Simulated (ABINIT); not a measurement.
NiF2:

```
Ni F
1.0
     2.87967    0.00000    0.00000
    -1.43983    2.49387    0.00000
     0.00000    0.00000    4.64550
Ni F
1 2
Cartesian
  0.0000 0.0000 0.0000
  0.0000 1.6626 1.1707
  1.4398 0.8313 3.4748
```

The cell comes from a database or a generator and needn't be the stable form of this composition.

Base run:

```yaml
Program: ABINIT 10.8.3 (patched build)
Functional: PBE
Potentials_or_basis: JTH PAW PBE v2.0
Cutoff: 816 eV
k_mesh: 7 × 7 × 4
Occupations: gaussian, width 0.05 eV
Spin: collinear spin, ferromagnetic start
Starting_moments: "[2.0, 0.0, 0.0] μB"
Hubbard_terms: Ni d U = 7 eV
```

Its results: band gap on the k mesh 5.09 eV, indirect (least direct gap 5.17 eV); net moment 2.00 μB per cell; site moments Ni +1.79; F +0.08 μB; largest force 0.918 eV/Å.

The run is repeated on the same cell with these changes: hubbard terms from Ni d U = 7 eV to Ni d U = 2 eV. What comes out?

Band gap on the k mesh 2.94 eV, indirect (least direct gap 2.97 eV); net moment 2.00 μB per cell; site moments Ni +1.70; F +0.13 μB; largest force 0.842 eV/Å.

Caveats: an odd mesh through Γ misses points on the zone boundary, where band edges often lie; a cell with one magnetic atom can't hold antiferromagnetic order, which such compounds often take.

Not every run made on this cell is shown here.

Cost: of two timed runs behind this (PBE+U single point; inputs of 3 atoms), the shorter needed 91 s of wall time and the longer 99 s, on one thread of Arm Neoverse V2. Launch command: `abinit run.abi > log 2>&1`. The hosts were shared, so the times are rough.
